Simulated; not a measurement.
**ZnCd3S4: the band gap up the ladder of functionals**

An exercise on one series of results from a longer session: the logs are not shown, and one member is left open.

Program: an electronic-structure code. PAW datasets, plane waves. No spin polarisation and no zero-point or thermal motion; the cell was built from a prototype and may be hypothetical.

### Starting point

The cell was relaxed beforehand with r2SCAN.

It is tetragonal, I4/mmm (No. 139); conventional cell a = 5.385 Å, c = 10.688 Å, 19.37 Å³ an atom. Cd has 6 S at 2.67–2.70 Å; S has 4 Cd at 2.67–2.69 Å and 2 Zn at 2.69 Å; Cd has 6 S at 2.69–2.86 Å; S has 1 Zn at 2.49 Å and 5 Cd at 2.70–2.86 Å; Zn has 6 S at 2.49–2.69 Å.

As a file:

```cif
data_structure
_symmetry_space_group_name_H-M 'I4/mmm'
_symmetry_Int_Tables_number 139
_cell_length_a 5.3849
_cell_length_b 5.3849
_cell_length_c 10.6876
_cell_angle_alpha 90.000
_cell_angle_beta 90.000
_cell_angle_gamma 90.000
_cell_volume 309.92
loop_
_atom_site_label
_atom_site_type_symbol
_atom_site_symmetry_multiplicity
_atom_site_Wyckoff_symbol
_atom_site_fract_x
_atom_site_fract_y
_atom_site_fract_z
_atom_site_occupancy
Cd1 Cd 4 d 0.00000 0.50000 0.25000 1
S1 S 4 c 0.00000 0.50000 0.00000 1
Cd2 Cd 2 a 0.00000 0.00000 0.00000 1
S2 S 4 e 0.50000 0.50000 0.23259 1
Zn1 Zn 2 b 0.50000 0.50000 0.00000 1
```

Set-up of the first run:

File input.yaml:

```yaml
crystal:
  lattice:
    - [-2.6924745662, 2.6924745662, 5.3437919125]
    - [2.6924745662, -2.6924745662, 5.3437919125]
    - [2.6924745662, 2.6924745662, -5.3437919125]
  atoms:
    - { symbol: Cd, position: [0.75, 0.25, 0.5] }
    - { symbol: S, position: [0.5, 0.0, 0.5] }
    - { symbol: Cd, position: [0.0, 0.0, 0.0] }
    - { symbol: S, position: [0.7325902968, 0.7325902968, 0.0] }
    - { symbol: Cd, position: [0.25, 0.75, 0.5] }
    - { symbol: S, position: [0.0, 0.5, 0.5] }
    - { symbol: Zn, position: [0.5, 0.5, 0.0] }
    - { symbol: S, position: [0.2674097032, 0.2674097032, 0.0] }
kpoints:
  mp_grid: { grid: [6, 6, 6] }
  band_path:
    path:
      - [[0.0, 0.0, 0.0], [-5.094060324213e-17, 5.094060324213e-17, 0.5], [0.25, 0.25, 0.25], [-1.86123826748e-18, 0.5, 1.86123826748e-18], [0.0, 0.0, 0.0], [0.5, 0.5, -0.5], [0.313466441864, 0.686533558136, -0.313466441864]]
      - [[-0.313466441864, 0.313466441864, 0.313466441864], [0.0, 0.0, 0.0]]
      - [[-5.094060324213e-17, 5.094060324213e-17, 0.5], [-0.126932883728, 0.126932883728, 0.5]]
      - [[0.5, 0.5, -0.126932883728], [0.5, 0.5, -0.5]]
    npoints: 10
hamiltonian:
  xc: pbe
scf:
  occupations: { method: fermi_dirac, width: 0.02 }
  n_extra_bands: 6
output:
  forces: true
  stress: true
  eigenvalues: true
```

Launch:

```
> dft run input.yaml --threads 2 --pin off --max-ram 20275MiB --backend cpu --events-out ev --progress --plain --runs-dir out
```

Steps of the session up to this table: Band structure with PBE; Single point with r2SCAN; Single point with HSE06; PBE+SOC at the same geometry.

One table of the session follows, with a row left open; its other results are not shown here.

| level | gap (eV) |
| --- | --- |
| PBE | -0.22 |
| r2SCAN | ? |
| HSE06 | 0.74 |
| PBE+SOC | -0.22 |

Q: Estimate the row for r2SCAN from the others.

The run gave: gap (eV): 0.23. In the column «gap (eV)» it lies between PBE+SOC (-0.22) and HSE06 (0.74).

Meshes: PBE 6×6×6, r2SCAN 6×6×6, HSE06 4×4×4, PBE+SOC 6×6×6

PBE finds no gap, while r2SCAN, HSE06 open one of up to 0.74 eV: the level of theory decides whether this is called a metal.

To keep in mind: Warnings in the runs' records: stress scf threshold loose, stress exchange threshold loose.

Run times: 4 timed runs behind this (inputs of 8 atoms) needed 6.5 to 65 s of wall time each, on 2 threads of AMD EPYC 7R13 (Zen 3), plus one NVIDIA H100 GPU for 2 of the runs. For example: PBE band structure, 10 s on 2 threads; r2SCAN single point, 12 s on 2 threads; HSE06 single point, 65 s on one NVIDIA H100 GPU, with 2 threads. The times give a sense of scale, and aren't a controlled comparison. The hosts were shared, so the times are rough. The program was a development build.
